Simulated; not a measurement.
# SnSe under strain — quadrupolar parameters

The cell is a structure deposited in the COD, relaxed with PBE at fixed cell and then changed (z compressed by 1 %, ions relaxed).

```yaml
crystal:
  lattice:
    - [0.00000, 3.01000, 2.97990]
    - [3.01000, 0.00000, 2.97990]
    - [3.01000, 3.01000, 0.00000]
  atoms:
    - { symbol: Sn, position: [0.00000, 0.00000, 0.00000] }
    - { symbol: Se, position: [0.50000, 0.50000, 0.50000] }
```

Atoms are numbered from 1 in the order listed; like atoms form one site, named after its first atom.

Computed with an electronic-structure code: DFT, PBE, plane waves and PAW, scalar-relativistic, 420 eV cutoff, Γ-centred 13×13×13 k-points, Fermi–Dirac smearing 0.02 eV.

Conventions: |V_zz| ≥ |V_yy| ≥ |V_xx|, η = (V_xx − V_yy)/V_zz, C_Q = eQV_zz/h. Directions are in the Cartesian axes of the cell vectors above, for the atom listed; none is given where the gradient is under 0.02 or η is above 0.95.

| site | first atom | first shell | V_zz (10²¹ V/m²) | η | direction of V_zz (x, y, z) |
| --- | --- | --- | --- | --- | --- |
| Sn | 1 | 6 Se at 2.98–3.01 Å | -1.49 | 0.00 | 0.00 0.00 1.00 |
| Se | 2 | 6 Sn at 2.98–3.01 Å | -0.13 | 0.00 | 0.00 0.00 1.00 |

An axis of threefold or higher order runs through Sn and Se, so V_zz lies along it and η is zero.

Without spin–orbit coupling (the program notes it for Sn) the gradients can shift by some per cent, and by up to a factor of two, as the program warns. With a gap of 0.4 eV on this mesh, the gradients can still move by some per cent as the k-mesh gets denser.

The relaxation (1 step) took 7.9 s of wall time (7.9 s of CPU time) and 0.6 GiB at its peak, on 1 thread of Intel Xeon 6975P-C (Granite Rapids) (x86_64; 16 cores open to the job, memory cap 3.0 GiB, no GPU), a shared host with a load of 0.1 a core.
